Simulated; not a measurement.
input.yaml

```yaml
crystal:
  lattice:
    - [4.7650716694, 0.0, 0.0]
    - [-2.3825358347, 4.1266731166, 0.0]
    - [0.0, 0.0, 15.562582036]
  atoms:
    - { symbol: K, position: [0.0, 0.0, 0.0] }
    - { symbol: K, position: [0.0, 0.0, 0.5] }
    - { symbol: K, position: [0.3333333333, 0.6666666667, 0.25] }
    - { symbol: K, position: [0.6666666667, 0.3333333333, 0.75] }
hamiltonian:
  xc: r2scan
  pseudopotentials:
    kind: paw
    paw:
      K: "pseudopotentials/K.paw"
basis:
  ecutwfc: 500
  fft_grid_basis: typed
kpoints:
  mp_grid: { grid: [9, 9, 3], shift: [0, 0, 0] }
magnetization:
  spin_polarized: false
scf:
  occupations: { method: fermi_dirac, width: 0.1 }
  lower_state_search: "off"
output:
  stress: true
```

Output

```
Engine: dft, x86_64-unknown-linux-gnu
Pseudopotentials: kind: paw
Pseudopotential: K, paw, valence charge 9, recommended cutoff 500 eV (meta_gga) 
Functional definition: r2SCAN
  parameter k0 = 0.174
  parameter k1 = 0.065
  parameter a1 = 4.9479
  exchange = r2scan_x(k0 = k0, k1 = k1, a1 = a1)
  correlation = r2scan_c
Crystal: 4 atoms, lattice volume = 306.021 Å³
Basis set: ecut = 500 eV, 7791 PW (Γ), exchange–correlation on 144×144×480 points (64 copies of the dense FFT grid, shifted against one another)
Bands: 22, of which v1, the nominal top of the filled ones, is band 18 counted from 1 (17 counted from 0)
Symmetry: 24 space group operations
Space group: P63/mmc (ITA 194), of the structure as read, at distance tolerance 6.7e-5 Å
k-points: 24 of 243
Non-local potential: K, projectors of the file, l = 0: 3, l = 1: 2, l = 2: 2
PAW form: soft (Blöchl's): semilocal exchange-correlation on the pseudo side does not see the compensation charge
PAW frozen core: K, regenerated for the run's functional (the file was generated under x = pbe(κ = 0.804, μ = 0.2195149727645171), c = pbe(β = 0.06672455060314922))
PAW one-centre angular grid: K, 302 points (default); XC on 160 Gauss nodes
Initial density: superposition of atomic densities (neutral atoms: chi_scale 0, normalization atom), corrected by the library's trained network
Initial wavefunctions: pseudopotential atomic-orbital guess
Functional: x = r2scan, c = r2scan; τ floored in thin density (d = 2e-4 eV/Å³)
SCF iter   1: F=-6169.958194 eV  HF=-6169.958686 eV  |F-HF|=4.92e-4  |Δ(HF+E_count)|=         —  Δρ=2.18e-3  dr2=6.14e-3  dr2_τ=5.23e-4  ethr=1.77e-3  ⟨swp⟩=6.7  Hψ=2568  notcnv=0
SCF iter   2: F=-6169.960154 eV  HF=-6169.958398 eV  |F-HF|=1.76e-3  |Δ(HF+E_count)|=   2.87e-4  Δρ=1.14e-3  dr2=2.00e-3  dr2_τ=6.35e-5  ethr=1.71e-5  ⟨swp⟩=2.9  Hψ=1350  notcnv=0
SCF iter   3: F=-6169.960535 eV  HF=-6169.960568 eV  |F-HF|=3.35e-5  |Δ(HF+E_count)|=   2.17e-3  Δρ=1.93e-4  dr2=3.18e-4  dr2_τ=2.21e-6  ethr=5.55e-6  ⟨swp⟩=2.3  Hψ=1034  notcnv=0
SCF iter   4: F=-6169.960568 eV  HF=-6169.960576 eV  |F-HF|=8.18e-6  |Δ(HF+E_count)|=   8.07e-6  Δρ=6.00e-5  dr2=1.85e-5  dr2_τ=2.98e-7  ethr=8.84e-7  ⟨swp⟩=3.0  Hψ=1011  notcnv=0
SCF iter   5: F=-6169.960663 eV  HF=-6169.960671 eV  |F-HF|=7.50e-6  |Δ(HF+E_count)|=   9.42e-5  Δρ=2.50e-5  dr2=6.25e-6  dr2_τ=7.93e-8  ethr=5.14e-8  ⟨swp⟩=3.0  Hψ=1019  notcnv=0
SCF iter   6: F=-6169.960664 eV  HF=-6169.960664 eV  |F-HF|=1.44e-7  |Δ(HF+E_count)|=   6.19e-6  Δρ=6.02e-6  dr2=2.28e-7  dr2_τ=8.75e-9  ethr=1.74e-8  ⟨swp⟩=2.9  Hψ=932  notcnv=0
SCF iter   7: F=-6169.960664 eV  HF=-6169.960664 eV  |F-HF|=3.99e-8  |Δ(HF+E_count)|=   5.45e-8  Δρ=2.33e-6  dr2=5.79e-8  dr2_τ=4.12e-10  ethr=2.78e-10  ⟨swp⟩=4.6  Hψ=1626  notcnv=0
SCF 1 converged in 7 iterations: F = -6169.960664 eV  dr2 = 5.79e-8
SCF converged after 7 iterations
Free energy (F): -6169.960664 eV
Harris-Foulkes:  -6169.960664 eV  (|F-HF|=3.99e-8)
Internal energy: -6169.860495 eV  (E = F + TS)
E sigma→0 (E₀):  -6169.910580 eV
Entropy (-TS):   -0.100169 eV (-25.042 meV/atom)
Fermi energy:    1.662050 eV
--- Per-component energies (eV) ---
  E_band       = -603.855961
  E_kinetic    = 1008.702643
  E_local      = -3050.979722  (includes V_loc(G=0)·N_el)
  E_nonlocal   = 51.042014
  E_hartree    = 1089.664199
  E_xc         = -528.843754
  E_vxc        = -736.020855  (∫ρ·V_xc dr)
  E_paw        = -3151.573928  (= ΣΔE_a)
  E_vpaw       = -100.669632  (= ΣTr[D̂ρ^β])
  E_aug_tail   = -0.000009  (compensation charges beyond the density's cutoff)
  E_vtau       = 44.742308  (kinetic-family band-sum trace: ∫τ·v_τ [+ j·A + Jᵃ·Aᵃ] dr)
  E_ewald      = -1587.087199
  E_core_change = -0.784740  (= ΣΔE_core)
  E_smearing   = -0.100169  (= −TS)
  E_closure    = 0.000000  (closes the sum)
  Σ components = -6169.960664   (vs F -6169.960664, Δ=0.00e0)
--- Stress (GPa, compression-positive) ---
        0.004016      -0.000000       0.000000
       -0.000000       0.004016      -0.000000
        0.000000      -0.000000       0.061664
  P = ⅓ Tr σ = 0.0232 GPa (0.232 kbar)
```

Launched by

```sh
dft run input.yaml --threads 1 --pin off --max-ram 3584MiB --backend cpu --events-out ev --progress --plain --runs-dir out
```

On 1 thread of Intel(R) Xeon(R) Platinum 8259CL CPU @ 2.50GHz (Skylake/Cascade Lake) (shared host) this took about 27 s of wall time and 27 s of CPU time.
